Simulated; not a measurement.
Theory: DFT PBE, scalar-relativistic, plane waves, PAW. All cells share a 420 eV cutoff and Γ-centred k meshes spaced at most about 0.3 Å⁻¹ (about 0.25 or finer for metals, 2π included). No spin polarisation in the final relaxations.

These are static total energies at zero pressure.

Two relaxed structures of Hf4WF:

1.

```yaml
crystal:
  lattice:
    - [0.00000, 3.98866, 3.98866]
    - [3.98866, 0.00000, 3.98866]
    - [3.98866, 3.98866, 0.00000]
  atoms:
    - { symbol: Hf, position: [0.37805, 0.37805, 0.37805] }
    - { symbol: Hf, position: [0.86584, 0.37805, 0.37805] }
    - { symbol: Hf, position: [0.37805, 0.37805, 0.86584] }
    - { symbol: Hf, position: [0.37805, 0.86584, 0.37805] }
    - { symbol: W, position: [0.75000, 0.75000, 0.75000] }
    - { symbol: F, position: [0.00000, 0.00000, 0.00000] }
```

2.

```yaml
crystal:
  lattice:
    - [3.20518, 0.00000, 0.00000]
    - [0.00000, 3.20518, 0.00000]
    - [0.00000, 0.00000, 11.24112]
  atoms:
    - { symbol: Hf, position: [0.50000, 0.50000, 0.15609] }
    - { symbol: Hf, position: [0.00000, 0.00000, 0.65733] }
    - { symbol: Hf, position: [0.00000, 0.00000, 0.34267] }
    - { symbol: Hf, position: [0.50000, 0.50000, 0.84391] }
    - { symbol: W, position: [0.00000, 0.00000, 0.00000] }
    - { symbol: F, position: [0.50000, 0.50000, 0.50000] }
```

Question: Which would you expect to be lower, and how large is the difference?

Answer: Cell 2 is lower, by 1.10 eV/atom. Cell 1 has space group F-43m (No. 216), 21.2 Å³/atom and no gap on its mesh; cell 2 has space group P4/mmm (No. 123), 19.2 Å³/atom and no gap. Counting Hf or W atoms around F (for each partner element, those within 1.25 times its shortest distance or 1.15 times the sum of covalent radii, where it is the nearest in units of that sum or under 1.3; the shortest distance is added where it is long for a bond), cell 1 has F 12 from 3.3 Å and cell 2 has F 8 from 2.9 Å. The denser one is the lower, and pressure would at first widen the difference. In cell 1, around Hf lie 6 Hf at 2.75–2.89 Å, 3 W at 3.30 Å and 3 F at 3.31 Å; W is surrounded by 12 Hf at 3.30 Å and 4 F at 3.45 Å; F has 12 Hf at 3.31 Å and 4 W at 3.45 Å (long contacts). In cell 2, Hf on its first site is surrounded by 4 W at 2.87 Å, 8 Hf at 3.09–3.21 Å and 1 Hf at 3.51 Å; W has 8 Hf at 2.87 Å and 4 W at 3.21 Å; F is surrounded by 8 Hf at 2.87 Å and 4 F at 3.21 Å; 1 more site not described. Both come from invented guesses.

Spin–orbit coupling, which can matter for Hf and W, is left out. A magnetic state wasn't ruled out in cells without spin, among them F-43m, P4/mmm. Cells relaxed within their symmetry can be saddle points.

Of two of the runs behind this (PBE cell relaxation; inputs of 6 atoms), the shorter took 4 min of wall time and the longer 6.8 min, on one thread of Arm Neoverse N1. Launch command: `dft run input.yaml --threads 1 --pin off --max-ram 2560MiB --backend cpu --events-out ev --progress --plain --runs-dir out`. The hosts were shared, so the times are rough. The program was a development build.
